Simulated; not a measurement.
Steps from a short run of molecular dynamics on a 2×2×1 supercell (16 atoms) of AlP (wurtzite), relaxed with r2SCAN; forces from PBEsol in a plane-wave code, 3×3×2 mesh, Fermi-Dirac smearing of 0.086 eV, constant energy and volume (NVE), started at 1000 K. Spin polarisation is off, nuclei are classical, and the run is far too short for thermal averages. The structure comes from a prototype and may be hypothetical.

Cell vectors in Å:
```
 7.7331  0.0000  0.0000
-3.8666  6.6971  0.0000
 0.0000  0.0000  6.3521
```

Problem. At 6 fs the positions in Å are
```
Al   0.004   2.211  -0.022
Al   1.939   1.198   3.190
P    0.028   2.258   2.358
P    1.898   1.096   5.545
Al  -1.949   5.592   0.003
Al   0.005   4.383   3.142
P   -1.932   5.608   2.345
P   -0.015   4.470   5.587
Al   3.857   2.240   0.031
Al   5.764   1.143   3.132
P    3.869   2.209   2.347
P    5.800   1.109   5.542
Al   1.923   5.595   0.069
Al   3.874   4.441   3.214
P    1.985   5.592   2.448
P    3.876   4.435   5.538
```
What are the forces, and how far does the free energy (smearing included) lie above that of step 0, with the atoms on their sites?

Solution. 16.2 meV an atom; forces in eV/Å:
```
Al  -0.228   0.332  -0.011
Al  -0.056  -0.864  -0.102
P   -0.416  -0.801  -0.187
P    0.493   0.286   0.087
Al  -0.011  -0.315  -0.171
Al  -0.080   1.397   0.482
P    0.045  -0.037   0.660
P    0.178  -0.084  -0.362
Al   0.002  -0.274  -0.722
Al   0.625  -0.164   0.457
P   -0.146   0.513   0.390
P   -0.230   0.055   0.054
Al   0.177  -0.238  -0.376
Al   0.447   0.152  -0.504
P   -0.495  -0.223  -0.275
P   -0.304   0.266   0.579
```

Problem. At 36 fs positions (Å), velocities (Å/fs) and forces (eV/Å) are
```
Al -0.0528  2.2104 -0.1375   -0.0044  0.0029 -0.0040   -0.2602  0.2174 -0.0121
Al  1.9467  1.3363  3.2270   -0.0007 -0.0046 -0.0001   -0.2040 -1.4168 -0.4630
P   0.0531  2.1855  2.2019   -0.0030 -0.0054 -0.0045   -0.5741  0.6591  0.8532
P   1.8556  1.0676  5.5078    0.0024  0.0012 -0.0001    0.3380  0.2261  0.3894
Al -2.0235  5.5479 -0.0300   -0.0015 -0.0044 -0.0015    0.3494 -0.2299  0.2446
Al  0.0069  4.4135  3.1252   -0.0004  0.0122  0.0035    0.0155  0.6097  0.3104
P  -1.9062  5.7166  2.3412    0.0018  0.0023  0.0049    0.2872 -0.3152  0.5405
P  -0.0373  4.4744  5.6400    0.0013  0.0000 -0.0016    0.3626  0.1778 -0.6573
Al  3.8160  2.1881 -0.0461   -0.0010 -0.0048 -0.0085    0.0891 -0.3887 -0.2269
Al  5.7891  1.2001  3.0557    0.0066 -0.0008  0.0025    0.4147 -0.3725  0.6831
P   3.8453  2.2281  2.2899   -0.0009  0.0045  0.0012    0.3954  0.3433  0.2717
P   5.7435  1.0798  5.4931   -0.0032 -0.0013 -0.0005   -0.0030 -0.2032  0.2514
Al  1.9129  5.5965  0.2806    0.0008 -0.0019  0.0022    0.1424 -0.2773 -0.8873
Al  4.0393  4.3810  3.2384    0.0089  0.0008 -0.0035    0.1083  0.6470 -0.2239
P   2.0979  5.5946  2.6833   -0.0014 -0.0018  0.0033   -0.8629 -0.3844 -1.1571
P   3.8420  4.3674  5.5944   -0.0041  0.0009  0.0055   -0.5985  0.7075  0.0833
```
Where are the atoms one step (3 fs) later, and what forces do they feel?

Solution.
```
Al -0.0666  2.2195 -0.1494   -0.1466  0.0570  0.0319
Al  1.9443  1.3202  3.2258   -0.1832 -1.1639 -0.5250
P   0.0433  2.1703  2.1897   -0.3873  0.9401  0.9753
P   1.8632  1.0714  5.5080    0.0764  0.0932  0.4093
Al -2.0276  5.5345 -0.0341    0.4023 -0.0752  0.3374
Al  0.0056  4.4511  3.1362    0.0544  0.1563  0.2076
P  -1.9003  5.7230  2.3566    0.3053 -0.3022  0.2658
P  -0.0330  4.4746  5.6343    0.3052  0.2592 -0.5901
Al  3.8131  2.1732 -0.0721    0.1035 -0.1942  0.1281
Al  5.8097  1.1971  3.0643    0.0891 -0.3162  0.5561
P   3.8431  2.2420  2.2940    0.5036  0.1056  0.1262
P   5.7338  1.0757  5.4920    0.1430 -0.2563  0.2265
Al  1.9157  5.5902  0.2859    0.0966 -0.2170 -0.8253
Al  4.0661  4.3845  3.2275   -0.1729  0.6363  0.0213
P   2.0926  5.5887  2.6915   -0.6741 -0.3454 -1.1806
P   3.8289  4.3712  5.6111   -0.5155  0.6225 -0.1645
```
The temperature goes from 525.5 to 557.2 K.

Problem. At 42 fs positions (Å), velocities (Å/fs) and forces (eV/Å) are
```
Al -0.0808  2.2288 -0.1612   -0.0048  0.0031 -0.0039   -0.0320 -0.0985  0.0971
Al  1.9413  1.3003  3.2230   -0.0011 -0.0071 -0.0012   -0.1482 -0.8611 -0.5573
P   0.0323  2.1578  2.1801   -0.0037 -0.0036 -0.0027   -0.1830  1.1476  1.0336
P   1.8709  1.0754  5.5093    0.0025  0.0013  0.0006   -0.1998 -0.0515  0.3995
Al -2.0304  5.5208 -0.0370   -0.0007 -0.0045 -0.0008    0.4404  0.0771  0.4084
Al  0.0045  4.4892  3.1479   -0.0003  0.0126  0.0040    0.0913 -0.2438  0.1345
P  -1.8936  5.7286  2.3727    0.0024  0.0017  0.0054    0.3173 -0.2923 -0.0208
P  -0.0279  4.4755  5.6268    0.0018  0.0005 -0.0027    0.2400  0.3287 -0.5075
Al  3.8105  2.1577 -0.0976   -0.0008 -0.0052 -0.0083    0.1233  0.0448  0.4527
Al  5.8306  1.1931  3.0746    0.0068 -0.0015  0.0037   -0.2305 -0.2766  0.4327
P   3.8423  2.2561  2.2984    0.0000  0.0047  0.0015    0.5742 -0.1315  0.0083
P   5.7245  1.0709  5.4915   -0.0030 -0.0018 -0.0001    0.2946 -0.3079  0.1983
Al  1.9187  5.5832  0.2885    0.0010 -0.0024  0.0005    0.0387 -0.1462 -0.7462
Al  4.0924  4.3901  3.2166    0.0085  0.0022 -0.0035   -0.4713  0.5933  0.2482
P   2.0855  5.5819  2.6963   -0.0026 -0.0024  0.0011   -0.4602 -0.2845 -1.1982
P   3.8144  4.3768  5.6273   -0.0050  0.0021  0.0052   -0.3949  0.5024 -0.3829
```
Where are the atoms one step (3 fs) later, and what forces do they feel?

Solution.
```
Al -0.0951  2.2378 -0.1726    0.0796 -0.2390  0.1796
Al  1.9378  1.2777  3.2184   -0.1033 -0.5119 -0.5503
P   0.0209  2.1484  2.1735    0.0245  1.2942  1.0368
P   1.8781  1.0793  5.5117   -0.4753 -0.1996  0.3576
Al -2.0318  5.5074 -0.0386    0.4579  0.2188  0.4547
Al  0.0037  4.5265  3.1601    0.1266 -0.5957  0.0831
P  -1.8860  5.7333  2.3888    0.3202 -0.2946 -0.3103
P  -0.0221  4.4774  5.6180    0.1693  0.3780 -0.4088
Al  3.8083  2.1423 -0.1217    0.1474  0.3093  0.7359
Al  5.8508  1.1882  3.0864   -0.5280 -0.2540  0.3138
P   3.8431  2.2699  2.3028    0.6088 -0.3544 -0.0779
P   5.7160  1.0652  5.4915    0.4413 -0.3540  0.1709
Al  1.9219  5.5757  0.2888   -0.0327 -0.0651 -0.6523
Al  4.1171  4.3976  3.2066   -0.7720  0.5157  0.4468
P   2.0770  5.5744  2.6978   -0.2309 -0.2028 -1.2097
P   3.7987  4.3838  5.6424   -0.2335  0.3552 -0.5700
```
The temperature goes from 559.8 to 533.4 K.

Problem. At 84 fs positions (Å), velocities (Å/fs) and forces (eV/Å) are
```
Al -0.1624  2.2441 -0.1740    0.0024 -0.0014  0.0052    0.4907  0.0935  0.7983
Al  1.9037  1.2039  3.1039    0.0002  0.0065 -0.0020    0.2669  0.3424  0.1812
P  -0.0301  2.3536  2.2976    0.0006  0.0102  0.0067   -0.0575 -0.0898  0.2544
P   1.7642  1.0222  5.5547   -0.0051 -0.0028 -0.0003    0.6040  0.3170 -0.3532
Al -1.9731  5.4771  0.0430    0.0012  0.0029  0.0022   -0.2951  0.3181 -0.4955
Al  0.0670  4.6155  3.2665    0.0038 -0.0086 -0.0015    0.1716 -0.9332 -0.8865
P  -1.7699  5.6699  2.3535    0.0005 -0.0044 -0.0057   -0.8053  0.0302  0.4228
P   0.0228  4.5483  5.5409   -0.0013  0.0003  0.0022   -0.5725 -0.6588  0.6998
Al  3.8096  2.1700 -0.1068   -0.0006  0.0042  0.0072   -0.2632 -0.3306  0.3998
Al  5.8432  1.0790  3.1891   -0.0046 -0.0024 -0.0015    0.1505  0.2605 -0.5540
P   3.9704  2.2681  2.3389    0.0038 -0.0036  0.0012   -0.4407 -0.0060  0.2022
P   5.7430  0.9300  5.5354    0.0018 -0.0020  0.0022   -0.3625  0.9772  0.0433
Al  1.8783  5.5371  0.1949   -0.0027  0.0004 -0.0044    0.2853 -0.1768 -0.6318
Al  4.0489  4.5153  3.2675   -0.0092  0.0010  0.0039    0.0337 -0.4428 -0.4906
P   2.0657  5.5132  2.4589    0.0029  0.0008 -0.0087    0.0651  0.4285  0.4477
P   3.7446  4.4363  5.6100    0.0051 -0.0008 -0.0056    0.7290 -0.1294 -0.0380
```
Where are the atoms one step (3 fs) later, and what forces do they feel?

Solution.
```
Al -0.1543  2.2401 -0.1571    0.3934  0.1568  0.7620
Al  1.9049  1.2239  3.0981    0.2718  0.0121  0.1772
P  -0.0285  2.3841  2.3181   -0.1283 -0.4926  0.0761
P   1.7499  1.0143  5.5534    0.7983  0.4551 -0.3647
Al -1.9701  5.4864  0.0489   -0.3241  0.2355 -0.6416
Al  0.0787  4.5882  3.2605    0.0842 -0.5058 -0.7509
P  -1.7694  5.6567  2.3371   -0.8096  0.1746  0.8249
P   0.0180  4.5483  5.5485   -0.5658 -0.7163  0.4971
Al  3.8074  2.1821 -0.0847   -0.2597 -0.5085  0.2108
Al  5.8295  1.0724  3.1836    0.3670  0.2524 -0.3806
P   3.9813  2.2571  2.3428   -0.6069  0.1970  0.2099
P   5.7478  0.9255  5.5420   -0.4370  1.1418 -0.0361
Al  1.8705  5.5380  0.1807    0.4460 -0.2915 -0.7261
Al  4.0214  4.5176  3.2785    0.3610 -0.4630 -0.7635
P   2.0745  5.5162  2.4334   -0.1027  0.4053  0.6338
P   3.7609  4.4336  5.5933    0.5126 -0.0530  0.2718
```
The temperature goes from 650.2 to 648.5 K.

Problem. At 90 fs positions (Å), velocities (Å/fs) and forces (eV/Å) are
```
Al -0.1450  2.2367 -0.1378    0.0033 -0.0011  0.0068    0.2884  0.2064  0.7113
Al  1.9069  1.2439  3.0930    0.0008  0.0065 -0.0016    0.2603 -0.2854  0.1853
P  -0.0272  2.4131  2.3388    0.0003  0.0092  0.0068   -0.1868 -0.9882 -0.1482
P   1.7377  1.0077  5.5511   -0.0036 -0.0019 -0.0010    0.9562  0.5836 -0.3703
Al -1.9681  5.4965  0.0527    0.0005  0.0034  0.0009   -0.3409  0.1582 -0.7582
Al  0.0906  4.5593  3.2521    0.0040 -0.0096 -0.0031   -0.0015  0.0319 -0.5305
P  -1.7713  5.6439  2.3230   -0.0010 -0.0041 -0.0042   -0.7888  0.2912  1.1743
P   0.0117  4.5463  5.5574   -0.0024 -0.0010  0.0031   -0.5388 -0.7614  0.2641
Al  3.8043  2.1926 -0.0618   -0.0012  0.0032  0.0076   -0.2477 -0.6447  0.0167
Al  5.8171  1.0665  3.1769   -0.0039 -0.0018 -0.0023    0.5686  0.2287 -0.1842
P   3.9905  2.2468  2.3474    0.0027 -0.0033  0.0016   -0.7654  0.3923  0.2073
P   5.7515  0.9241  5.5485    0.0010  0.0001  0.0021   -0.4853  1.2717 -0.1097
Al  1.8642  5.5380  0.1642   -0.0018 -0.0002 -0.0059    0.5839 -0.3812 -0.7860
Al  3.9951  4.5184  3.2870   -0.0084  0.0000  0.0023    0.6524 -0.4771 -1.0163
P   2.0830  5.5204  2.4098    0.0027  0.0016 -0.0075   -0.2582  0.3769  0.7702
P   3.7787  4.4307  5.5773    0.0061 -0.0010 -0.0051    0.3036 -0.0029  0.5743
```
Where are the atoms one step (3 fs) later, and what forces do they feel?

Solution.
```
Al -0.1347  2.2338 -0.1162    0.1824  0.2382  0.6451
Al  1.9098  1.2630  3.0884    0.2314 -0.5452  0.2042
P  -0.0265  2.4394  2.3590   -0.2365 -1.5726 -0.4123
P   1.7283  1.0027  5.5477    1.0749  0.7018 -0.3673
Al -1.9672  5.5071  0.0542   -0.3425  0.0896 -0.8239
Al  0.1025  4.5305  3.2420   -0.0775  0.6735 -0.2400
P  -1.7754  5.6319  2.3122   -0.7495  0.3804  1.4413
P   0.0038  4.5421  5.5671   -0.4888 -0.7909  0.0255
Al  3.8004  2.2011 -0.0389   -0.2297 -0.7370 -0.1789
Al  5.8064  1.0614  3.1696    0.7452  0.1978  0.0190
P   3.9976  2.2375  2.3526   -0.9027  0.5679  0.1973
P   5.7537  0.9263  5.5547   -0.5090  1.3554 -0.1685
Al  1.8597  5.5367  0.1451    0.6940 -0.4386 -0.8068
Al  3.9708  4.5177  3.2922    0.8961 -0.4815 -1.2227
P   2.0908  5.5257  2.3882   -0.3972  0.3418  0.8484
P   3.7973  4.4279  5.5629    0.1093  0.0194  0.8396
```
The temperature goes from 615.0 to 557.0 K.

Problem. At 114 fs the positions in Å are
```
Al  -0.062   2.232   0.074
Al   1.940   1.315   3.080
P   -0.044   2.426   2.436
P    1.751   1.036   5.501
Al  -1.985   5.582   0.005
Al   0.168   4.489   3.198
P   -1.852   5.586   2.354
P   -0.074   4.455   5.610
Al   3.757   2.192   0.075
Al   5.812   1.043   3.149
P    3.971   2.229   2.402
P    5.733   1.041   5.583
Al   1.897   5.493  -0.051
Al   3.903   4.474   3.216
P    2.100   5.581   2.298
P    3.911   4.406   5.540
```
What are the forces, and how far does the free energy (smearing included) lie above that of step 0, with the atoms on their sites?

Solution. 45.5 meV an atom; forces in eV/Å:
```
Al  -0.270  -0.167  -0.406
Al  -0.265  -1.385   0.358
P   -0.061  -1.971  -0.554
P    0.841   0.972   0.092
Al   0.118  -0.049   0.242
Al  -0.623   1.704   0.494
P   -0.082   0.651   0.630
P    0.360  -0.214  -0.633
Al  -0.014  -0.459  -0.982
Al   0.564   0.398   0.741
P   -0.488   0.438   0.013
P   -0.116   0.382  -0.089
Al   0.439   0.137  -0.167
Al   1.013  -0.055  -0.378
P   -0.630  -0.149   0.262
P   -0.786  -0.234   0.377
```

Timing: the PBEsol dynamics run behind this (16 atoms in its input) took 99 s of wall time on 4 threads of Arm Neoverse V2, with a peak memory of 0.73 GiB. Command: `dft run input.yaml --threads 4 --pin off --max-ram 3686MiB --backend cpu --events-out ev --progress --plain --runs-dir out`. The host was shared with other jobs. The program was a development build.
